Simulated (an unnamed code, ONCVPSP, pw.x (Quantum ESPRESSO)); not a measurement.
# pw.x on fcc Au: one setting changed

Potential: optimised norm-conserving Vanderbilt (ONCV), ONCVPSP 4.0.1.1 (patched build), PBEsol; core [Kr] 4d10 4f14, reference 5s2 5p6 5d10 6s1; waves: 5s+6s: rc 1.65 bohr, ncon 4, nbas 9, qcut 7.5 1/bohr, 2 projectors; 5p: rc 1.70 bohr, ncon 5, nbas 10, qcut 9.8 1/bohr, 2 projectors, debl 3 Ha; 5d: rc 1.85 bohr, ncon 4, nbas 8, qcut 9.8 1/bohr, 2 projectors, debl 2.3 Ha; local part: polynomial inside 1.10 bohr (lpopt 5, dvloc0 -1 Ha); core correction: none.

The reference run (k-mesh 14³, cutoffs 85/340 Ry, Fermi–Dirac 0.01 Ry, mixing_beta 0.4, conv_thr 1e-9, no spin) gives -2.37 GPa at 17.095 Å³/atom, where all-electron LAPW gives -0.81 GPa. This run, with its own iteration cap, changes conv_thr to 1.0, a wrong or extreme entry chosen on purpose.

```
&control
  calculation='scf', prefix='x', pseudo_dir='./', outdir='./tmp', tstress=.true., disk_io='none'
/
&system
  ibrav=0, nat=1, ntyp=1, ecutwfc=85, ecutrho=340, nbnd=18,
  occupations='smearing', smearing='fd', degauss=0.01
/
&electrons
  conv_thr=1, mixing_beta=0.4, electron_maxstep=70
/
ATOMIC_SPECIES
Au 1.0 Au.UPF
CELL_PARAMETERS angstrom
  0.00000000 2.04462203 2.04462203
  2.04462203 0.00000000 2.04462203
  2.04462203 2.04462203 0.00000000
ATOMIC_POSITIONS crystal
Au 0.0000 0.0000 0.0000
K_POINTS automatic
14 14 14 0 0 0
```

```bash
pw.x < Au.scf.in > Au.scf.out
```

Q: How does the run end?

A: It converges in 1 iterations; the free energy moves by +431.3 meV/atom and the pressure by -193.81 GPa. The result is not a property of the crystal.

```
Message from routine setup:
     using ibrav=0 with symmetry is DISCOURAGED, use correct ibrav instead
     lattice parameter (alat)  =       5.4642  a.u.
     unit-cell volume          =     115.3628 (a.u.)^3
     number of electrons       =        19.00
     number of Kohn-Sham states=           18
     kinetic-energy cutoff     =      85.0000  Ry
     charge density cutoff     =     340.0000  Ry
     scf convergence threshold =      1.0E+00
     Exchange-correlation= PBESOL
     number of k points=   104  Fermi-Dirac smearing, width (Ry)=  0.0100
     iteration #  1     ecut=    85.00 Ry     beta= 0.40
     the Fermi energy is    21.0767 ev
!    total energy              =    -274.40154573 Ry
     estimated scf accuracy    <       0.07149593 Ry
     smearing contrib. (-TS)   =      -0.00162597 Ry
     The total energy is F=E-TS. E is the sum of the following terms:
     one-electron contribution =     -85.61419852 Ry
     hartree contribution      =      50.35225175 Ry
     xc contribution           =     -24.95172717 Ry
     ewald contribution        =    -214.18624582 Ry
     convergence has been achieved in   1 iterations
          total   stress  (Ry/bohr**3)                   (kbar)     P=    -1961.84
     Message from routine punch:
     Nothing written, as per user request (disk_io='none')
```

The run took about 7.3 s on one core of a shared host (Intel(R) Xeon(R) Gold 6455B, 64 threads, 503 GiB, load 18).

The version of Quantum ESPRESSO was 7.5.
